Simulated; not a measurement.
# TiNiF6: two electronic states of one cell

Aim: solve TiNiF6 (a known structure type filled with other elements, at an estimated volume) from each of its saved states, at one geometry and mesh, and see which is lowest and how they differ.

Program: an electronic-structure code. Level of theory: DFT, r2SCAN, plane waves, PAW. These are calculated values, not measurements.

## 1. Geometry

The structure is trigonal, space group R-3 (No. 148). Conventional cell: a = 4.953 Å, b = 4.953 Å, c = 13.106 Å, α = 90.00°, β = 90.00°, γ = 120.00°. Ni (site symmetry -3) is surrounded by 6 F at 2.24 Å. F (site symmetry 1) is surrounded by 1 Ti at 1.89 Å and 1 Ni at 2.24 Å. Ti (site symmetry -3) has 6 F at 1.89 Å as nearest neighbours.

Its coordinates follow in the input file.

The states: A, Ni1 down (collinear spin); B, no atom with a moment over 0.3 μB (no spin polarisation). Each run reads its own saved solution as saved_state.

## 2. State A: the run

input.yaml reads:

```yaml
crystal:
  lattice:
    - [4.95325218, 0.0, 0.0]
    - [-2.47662609, 4.28964416, 0.0]
    - [-2.47662609, 1.42988172, 4.36859551]
  atoms:
    - { symbol: Ni, position: [0.5, 0.5, 0.5], spin: -0.53 }
    - { symbol: F, position: [0.421, 0.981, 0.249] }
    - { symbol: F, position: [0.019, 0.191, 0.249] }
    - { symbol: F, position: [0.809, 0.579, 0.249] }
    - { symbol: F, position: [0.579, 0.019, 0.751] }
    - { symbol: F, position: [0.981, 0.809, 0.751] }
    - { symbol: F, position: [0.191, 0.421, 0.751] }
    - { symbol: Ti, position: [0.0, 0.0, 0.0], spin: 4.0 }
  symmetry: { detect: false, time_reversal: true }
kpoints:
  mp_grid: { grid: [5, 5, 5], shift: [0, 0, 0] }
  band_path:
    path:
      - [0.0, 0.0, 0.0]
      - [0.0, 0.0, -0.5]
      - [-0.2619125, -0.2619125, -0.5]
      - [-0.2619125, -0.476175, -0.2380875]
      - [-0.5, 0.0, 0.0]
      - [0.0, 0.0, 0.0]
      - [-0.36904375, -0.36904375, 0.0]
      - [-0.2619125, -0.36904375, -0.36904375]
      - [0.0, -0.5, -0.5]
      - [0.0, 0.0, 0.0]
    npoints: 6
magnetization:
  spin_polarized: true
scf:
  occupations: { method: fermi_dirac, width: 0.0147 }
  lower_state_search: "off"
  max_iter: 200
hamiltonian:
  pseudopotentials: { kind: paw }
  xc: r2scan
basis:
  ecutwfc: 500
  fft_grid_basis: typed
output:
  forces: true
  stress: true
  eigenvalues: true
  bader: true
  populations: true
  elf: true
  write_potential: true
  volumetric_format: npy
  dos:
    e_range: [-12, 8]
    de: 0.05
    projected: { site_lists: { F: [F], Ni: [Ni], Ti: [Ti] } }
checkpoint:
  read: saved_state
```

The program printed, cut to the lines that bear on the results:

```text
Warning: RAYON_NUM_THREADS=1 ignored (pool sized by the plan → 1); use --threads N
[...]
Pseudopotentials: kind: paw
Pseudopotential: Ni, paw, valence charge 18, recommended cutoff 500 eV (meta_gga), Ni.paw
Pseudopotential: F, paw, valence charge 7, recommended cutoff 500 eV (meta_gga), F.paw
Pseudopotential: Ti, paw, valence charge 12, recommended cutoff 500 eV (meta_gga), Ti.paw
Functional definition: r2SCAN
[...]
Crystal: 8 atoms, lattice volume = 92.823 Å³
Basis set: ecut = 500 eV, 2349 PW (Γ), exchange–correlation on 160×160×160 points (64 copies of the dense FFT grid, shifted against one another)
Bands: 47, of which v1, the nominal top of the filled ones, is band 36 counted from 1 (35 counted from 0)
Symmetry: 1 space group operations
k-points: 63 of 125 (time reversal used)
[...]
Starting moments: Σ|m| = 4.53 μB on 2 of 8 sites; this step starts from the density that it was given
[...]
SCF iter   1: F=-13214.003006 eV  HF=-13212.568048 eV  |F-HF|=1.43e0  |Δ(HF+E_count)|=         —  Δρ=2.64e-2 (↑2.64e-2 ↓6.64e-3)  dr2=3.64e-2  dr2_τ=2.14e-2  dr2_m=1.66e-1  M=-2.000 μB ∫|m|=2.107 μB  β_m=0.30  ethr=5.05e-5  ⟨swp⟩=2.1  Hψ=32937  notcnv=0
[...]
spin=Collinear: Resta preconditioning applied to the charge; magnetization (m = ρ↑ − ρ↓) channel mixes plain (no charge-response kernel on spin).
[...]
Fermi energy:    4.490849 eV
[...]
--- Forces (eV/Å), atoms counted from 1 ---
  atom   1  Ni     0.00000003    -0.00000001    -0.00000004
  atom   2  F      0.21164985    -1.53604264    -0.10488431
  atom   3  F      1.22438504     0.95136808    -0.10487047
  atom   4  F     -1.43607894     0.58467199    -0.10491707
  atom   5  F     -0.21164986     1.53604265     0.10488430
  atom   6  F     -1.22438503    -0.95136810     0.10487045
  atom   7  F      1.43607894    -0.58467200     0.10491708
  atom   8  Ti    -0.00000000     0.00000002     0.00000001
[...]
--- Stress (GPa, compression-positive) ---
       -9.552312      -0.000348       0.000055
        0.000348      -9.552500      -0.000024
       -0.000398      -0.000159      -1.490357
  P = ⅓ Tr σ = -6.8651 GPa (-68.651 kbar)
--- Band table (eV; the first three rows and the last of 126) ---
[...]
--- Löwdin populations: 8 sites ---
  site symbol       q [e]    m [muB]
     0     Ni     16.5441    -1.8017
     1      F      7.4859    -0.0316
     2      F      7.4859    -0.0316
     3      F      7.4859    -0.0316
     4      F      7.4859    -0.0316
     5      F      7.4859    -0.0316
     6      F      7.4859    -0.0316
     7     Ti     10.3342    -0.0049
  spilling = 0.002862 (of n_electrons = 72.000000)
--- Bader charges: 8 sites ---
  site symbol  charge [e]  shift [e]    m [muB]
     0     Ni      1.5248     0.0006    -1.8199
     1      F     -0.6774     0.0007    -0.0292
     2      F     -0.6774     0.0007    -0.0292
     3      F     -0.6774     0.0007    -0.0292
     4      F     -0.6774     0.0007    -0.0292
     5      F     -0.6773     0.0007    -0.0292
     6      F     -0.6774     0.0007    -0.0292
     7     Ti      2.5394     0.0047    -0.0049
  estimated error of the sums over rays = 4.9e-4 e
```

Run time: 4.9 min. Hardware: 1 thread of an x86-64 CPU, shared host; peak memory 1 GiB.

## 3. State A: levels and charges

Counts of states in windows (eV from the Fermi level; tetrahedra), total and projected:

```csv
from,to,total,up,down,F p,Ni d,Ti d
-6.0,-5.0,6.99,2.79,4.20,5.19,0.84,0.69
-5.0,-4.0,8.58,4.35,4.24,7.06,0.66,0.61
-4.0,-3.0,9.67,4.79,4.89,8.34,0.87,0.28
-3.0,-2.0,14.32,6.04,8.30,10.80,3.24,0.15
-2.0,-1.0,4.41,3.04,1.37,1.81,2.56,0.02
-1.0,0.0,0.00,0.00,0.00,0.00,0.00,0.00
0.0,1.0,0.00,0.00,0.00,0.00,0.00,0.00
1.0,2.0,2.00,2.00,0.00,0.16,1.75,0.07
2.0,3.0,0.00,0.00,0.00,0.00,0.00,0.00
3.0,4.0,6.01,3.00,3.00,0.92,0.04,4.83
4.0,5.0,0.11,0.01,0.10,0.01,0.00,0.01
```

On the mesh the valence top lies at -1.52 eV and the conduction bottom at 1.50 eV on this scale.

By element, from the tables in the log (a charge is positive for electrons lost): Löwdin charges also hold the electrons that the projection spills.

| element | atoms | Bader charge (e) | Bader volume (Å³) | Löwdin charge (e) | Bader moment, size (μB) |
| --- | --- | --- | --- | --- | --- |
| Ni | 1 | +1.52 | 11.5 | +1.45 | 1.82 |
| F | 6 | -0.68 | 12.5 | -0.49 | 0.03 |
| Ti | 1 | +2.54 | 6.5 | +1.67 | 0.00 |

Löwdin charges rest on a small set of atomic orbitals that misses 0.3 % of the electrons, so they need not add up to the cell's charge and can differ from Bader's even in sign.

The main site moments: Ni1 down.

## 4. Run from state B

input.yaml reads:

```yaml
crystal:
  lattice:
    - [4.95325218, 0.0, 0.0]
    - [-2.47662609, 4.28964416, 0.0]
    - [-2.47662609, 1.42988172, 4.36859551]
  atoms:
    - { symbol: Ni, position: [0.5, 0.5, 0.5] }
    - { symbol: F, position: [0.421, 0.981, 0.249] }
    - { symbol: F, position: [0.019, 0.191, 0.249] }
    - { symbol: F, position: [0.809, 0.579, 0.249] }
    - { symbol: F, position: [0.579, 0.019, 0.751] }
    - { symbol: F, position: [0.981, 0.809, 0.751] }
    - { symbol: F, position: [0.191, 0.421, 0.751] }
    - { symbol: Ti, position: [0.0, 0.0, 0.0] }
kpoints:
  mp_grid: { grid: [5, 5, 5], shift: [0, 0, 0] }
magnetization:
  spin_polarized: false
scf:
  occupations: { method: fermi_dirac, width: 0.0147 }
  lower_state_search: "off"
  max_iter: 200
hamiltonian:
  pseudopotentials: { kind: paw }
  xc: r2scan
basis:
  ecutwfc: 500
  fft_grid_basis: typed
output:
  forces: true
  stress: true
  eigenvalues: true
  bader: true
  populations: true
  elf: true
  write_potential: true
  volumetric_format: npy
  dos:
    e_range: [-12, 8]
    de: 0.05
    projected: { site_lists: { F: [F], Ni: [Ni], Ti: [Ti] } }
checkpoint:
  read: saved_state
```

The program printed, cut to the lines that bear on the results:

```text
Warning: crystal.lattice misses the space group found at crystal.symmetry.tolerance 1.0e-5 in a digit that the deck types, which is why this is a warning: making the lattice exact moves one of its numbers by a whole unit of that number's last typed decimal, or more. The operation that it [...]
Warning: RAYON_NUM_THREADS=1 ignored (pool sized by the plan → 1); use --threads N
[...]
[... 5 set-up lines as earlier in the session ...]
[...]
Crystal: 8 atoms, lattice volume = 92.823 Å³
Basis set: ecut = 500 eV, 2349 PW (Γ), exchange–correlation on 160×160×160 points (64 copies of the dense FFT grid, shifted against one another)
Bands: 44, of which v1, the nominal top of the filled ones, is band 36 counted from 1 (35 counted from 0)
Symmetry: 6 space group operations
[...]
  atom   5  F     -0.23436513     1.52108171     0.06874966
  atom   6  F     -1.20011284    -0.96350701     0.06874976
  atom   7  F      1.43447797    -0.55757469     0.06874974
  atom   8  Ti    -0.00000000     0.00000000     0.00000000
[...]
--- Stress (GPa, compression-positive) ---
       -9.622705      -0.000094       0.000000
        0.000094      -9.622705       0.000000
       -0.000000       0.000000      -1.704650
  P = ⅓ Tr σ = -6.9834 GPa (-69.834 kbar)
--- Band table (eV; the first three rows and the last of 23) ---
[...]
--- Löwdin populations: 8 sites ---
  site symbol       q [e]
     0     Ni     16.6997
     1      F      7.4620
     2      F      7.4620
     3      F      7.4620
     4      F      7.4620
     5      F      7.4620
     6      F      7.4620
     7     Ti     10.3397
  spilling = 0.002619 (of n_electrons = 72.000000)
--- Bader charges: 8 sites ---
  site symbol  charge [e]  shift [e]
     0     Ni      1.3996     0.0007
     1      F     -0.6548     0.0007
     2      F     -0.6548     0.0007
     3      F     -0.6548     0.0007
     4      F     -0.6548     0.0007
     5      F     -0.6548     0.0007
     6      F     -0.6548     0.0007
     7     Ti      2.5293     0.0047
  estimated error of the sums over rays = 4.9e-4 e
```

Wall time 94 s (1 thread of an x86-64 CPU, shared host); peak memory 0.74 GiB.

## 5. What state B looks like

States per cell by energy window, from dos.tsv and pdos.tsv (tetrahedra; eV from the Fermi level):

| from | to | total | F p | Ni d | Ti d |
| --- | --- | --- | --- | --- | --- |
| -6.0 | -5.0 | 4.61 | 3.75 | 0.07 | 0.59 |
| -5.0 | -4.0 | 9.33 | 8.03 | 0.33 | 0.70 |
| -4.0 | -3.0 | 9.40 | 8.62 | 0.34 | 0.27 |
| -3.0 | -2.0 | 11.99 | 11.19 | 0.50 | 0.13 |
| -2.0 | -1.0 | 4.27 | 0.91 | 3.33 | 0.02 |
| -1.0 | 0.0 | 4.00 | 0.47 | 3.46 | 0.05 |
| 0.0 | 1.0 | 2.40 | 0.43 | 1.94 | 0.02 |
| 1.0 | 2.0 | 0.00 | 0.00 | 0.00 | 0.00 |
| 2.0 | 3.0 | 0.00 | 0.00 | 0.00 | 0.00 |
| 3.0 | 4.0 | 6.00 | 0.91 | 0.02 | 4.87 |
| 4.0 | 5.0 | 0.00 | 0.00 | 0.00 | 0.00 |

Gathered by element (positive charge: electrons given up): Löwdin charges also hold the electrons that the projection spills.

| element | atoms | Bader charge (e) | Bader volume (Å³) | Löwdin charge (e) |
| --- | --- | --- | --- | --- |
| Ni | 1 | +1.40 | 11.7 | +1.30 |
| F | 6 | -0.65 | 12.4 | -0.46 |
| Ti | 1 | +2.53 | 6.6 | +1.66 |

Löwdin charges rest on a small set of atomic orbitals that misses 0.3 % of the electrons, so they need not add up to the cell's charge and can differ from Bader's even in sign.

## 6. Comparison

```csv
state,free energy (meV/atom),largest site moment (μB),size of the net moment (μB/cell),gap (eV),pressure (GPa),largest force (eV/Å),SCF cycles
A,0.0,1.79,2.00,3.02,-6.9,1.55,11
B,273.1,–,–,metal,-7.0,1.54,8
```

What this shows: State A lies lowest, 273.1 meV per atom under state B. They differ in kind: A is gapped, B is a metal. The atoms are far from rest (forces to 1.6 eV/Å), so order and character hold for this geometry alone. Not all runs allow spin: where it is off, the gap in energy is mostly the cost of forbidding moments, not two ends of one search.

Caveats: a 3d oxide or halide that comes out metallic without a U or exact exchange, which may be an insulator in nature; gaps of Fe, Co and Ni magnets can come out low on these datasets; the k mesh is coarse for a cell without a gap.
